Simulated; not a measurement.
LaS (WC-type structure)

The computed numbers are results of r²SCAN, scalar-relativistic (no spin polarisation) in a plane-wave PAW code at 500 eV, 10×10×10 k-mesh, Gaussian smearing of 0.05 eV; PAW files: the program's generated set soft_2.

```
CELL_PARAMETERS angstrom
3.97896 0.00000 0.00000
-1.98948 3.44588 0.00000
0.00000 0.00000 3.79188
ATOMIC_POSITIONS crystal
La 0.00000 0.00000 0.00000
S 0.66667 0.33333 0.50000
```

The start was a prototype's sites filled with these elements. The Crystallography Open Database lists the compound in space group Fm-3m (rock salt), so this is a trial structure.

The run above is the reference. The same cell was run again with other input settings; several of them aren't fit for production, so the rows show the settings' effect and aren't properties of the material.

```tsv
keys changed	outcome	ΔE (meV/atom)	P (GPa)	gap on the mesh (eV)	cell moment (μB)	largest force component (eV/Å)	SCF iterations	rough core-seconds	new warnings
none (reference)	converged	0.0	0.1	metal	–	0.000	–	–	–
hamiltonian.hubbard: {"sites": [{"species": "La", "l": "f", "u_eff": 1.0}], "double_counting": "fll"}; basis.ecutrho_ratio: 4 → 6; kpoints.mp_grid.grid: [10, 10, 10] → [15, 15, 15]	converged	–	0.3	metal	–	0.000	8	60	filled band counts differ across k points
kpoints.mp_grid.grid: [10, 10, 10] → [15, 15, 15]	converged	1.3	0.1	metal	–	0.000	7	30	–
kpoints.mp_grid.grid: [10, 10, 10] → [8, 8, 8]; scf.initial_density.chi_scale: 0.1	converged	4.8	0.2	metal	–	0.000	8	9	–
scf.occupations.method: "gaussian" → "fermi_dirac"; scf.occupations.width: 0.05 → 0.025	converged	-0.1	0.1	metal	–	0.000	7	13	–
basis.xc_grid: 1	converged	0.0	0.1	metal	–	0.000	7	12	–
```

These changes also left energy (to 0.1 meV/atom), pressure, gap, moment and forces as in the reference: scf.initial_density.chi_scale: 0.1.

ΔE is the energy with the smearing extrapolated to zero. It is left out where the change alters the Hamiltonian or the spin treatment. The varied runs start from atomic densities (corrected by the program's trained start where that serves), with the default search for lower states unless a row changes it.

(1) What happens with these changes: hamiltonian.hubbard: {"sites": [{"species": "La", "l": "f", "u_eff": 6.0}], "double_counting": "fll"}?

(2) What happens with these changes: hamiltonian.pseudopotentials: {"kind": "paw", "source": "jth"}; basis.ecutrho_ratio: 4 → 8; scf.initial_density.chi_scale: 0.0?

Answers:

(1) outcome converged, P (GPa) 1.5, gap on the mesh (eV) metal, largest force component (eV/Å) 0.000, SCF iterations 7, rough core-seconds 16, new warnings filled band counts differ across k points.

(2) outcome converged, P (GPa) 0.3, gap on the mesh (eV) metal, largest force component (eV/Å) 0.000, SCF iterations 8, rough core-seconds 17, new warnings cutoff below recommended; radial quadrature taken.

Changing scf.initial_density.chi_scale only steers the path to self-consistency, so the energy stays within 0.5 meV/atom.

Other pseudopotential files need their own cutoff; where it is too low, pressure and moments show the cutoff and not the files.

Of the reference: These numbers lack spin–orbit coupling. The cell is a metal with an odd number of electrons, and spin polarisation wasn't tried.

Hardware used for the timed runs behind this: 2 threads of Arm Neoverse V2. The hosts were shared, and the program was a development build.
